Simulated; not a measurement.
LiF, CsCl type, relaxed with r2SCAN, was run under altered settings. All numbers are computed, without spin polarisation but where a row says otherwise.

```yaml
crystal:
  lattice:
    - [2.51626, 0.00000, 0.00000]
    - [0.00000, 2.51626, 0.00000]
    - [0.00000, 0.00000, 2.51626]
  atoms:
    - { symbol: Li, position: [0.00000, 0.00000, 0.00000] }
    - { symbol: F, position: [0.50000, 0.50000, 0.50000] }
```

The base run's other keys:
```yaml
kpoints:
  mp_grid: { grid: [4, 4, 4] }
hamiltonian:
  xc: hse06
scf:
  occupations: { method: fixed }
  n_extra_bands: 4
```

It takes 12 iterations with 305 plane waves at 420 eV and 10 k points, and leaves a mean stress of +0.90 GPa. The gap over this mesh is 10.168 eV.

Outcomes, with energy and stress as changes against the base:
```tsv
setting	outcome	ΔF (meV/atom)	Δ mean stress (GPa)	gap on the mesh (eV)	iterations
PBE hybrid, exx coeff 0.2, omega 0.2078 1/Å	converged	–	+0.6	9.714	11
PBE hybrid, exx coeff 0.2, omega 0.3 1/Å	converged	–	+0.7	9.484	11
PBE hybrid, exx coeff 0.05, omega 0.1 1/Å	converged	–	+2.5	8.446	9
PBE hybrid, exx coeff -0.2, omega 0.1 1/Å	refused	–	–	–	–
scf.convergence.dr2_threshold: 0.0001	converged, warned	0.0	0.0	10.168	11
scf.occupations: cold 0.5	converged	0.0	0.0	10.168	12
```
A dash marks a value that wasn't obtained or can't be compared. Stress is positive in compression.

- PBE hybrid, exx coeff 0.2, omega 0.2078 1/Å. That is 20 % exact exchange, screened with ω = 0.2078 1/Å, against HSE06's 25 % screened at 0.208 1/Å. The mean stress moves by +0.6 GPa and the gap on the mesh by -0.454 eV (to 9.714). Totals of different functionals aren't comparable. The program warns that on this mesh the truncation of the exchange isn't bounded, so part of the change can be an error of the mesh.
- PBE hybrid, exx coeff 0.2, omega 0.3 1/Å. That is 20 % exact exchange, screened with ω = 0.3 1/Å, against HSE06's 25 % screened at 0.208 1/Å. The mean stress moves by +0.7 GPa and the gap on the mesh by -0.684 eV (to 9.484). Totals of different functionals aren't comparable.
- PBE hybrid, exx coeff 0.05, omega 0.1 1/Å. That is 5 % exact exchange, screened with ω = 0.1 1/Å, against HSE06's 25 % screened at 0.208 1/Å. The mean stress moves by +2.5 GPa and the gap on the mesh by -1.722 eV (to 8.446). Totals of different functionals aren't comparable. The program warns that on this mesh the truncation of the exchange isn't bounded, so part of the change can be an error of the mesh.
- PBE hybrid, exx coeff -0.2, omega 0.1 1/Å. The program doesn't start. Error: invalid value for `hamiltonian.xc.exx.coeff`: must be finite and in (0, 1]; got -0.2
- scf.convergence.dr2_threshold: 0.0001. It converges in 11 iterations against the base's 12. Even so loose a threshold leaves the results unchanged here, which can't be counted on. Warned: force scf threshold loose.

Within 1 meV an atom, 0.1 GPa and 0.005 eV of the base stay: scf.convergence.dr2_threshold: 0.0001; scf.occupations: cold 0.5.

The meshes of the hybrids are coarse, so their gaps aren't converged to the digits shown.

Cost: 6 of the runs behind this (inputs of 2 atoms) took 3.5 to 3.8 s of wall time each (median 3.6 s), on 4 threads (processor not recorded). Among them: HSE06 single point, 3.7 s. Launch command: `dft run input.yaml --threads 4 --pin off --max-ram 3686MiB --backend cpu --events-out ev --progress --plain --runs-dir out`. The program was a development build.
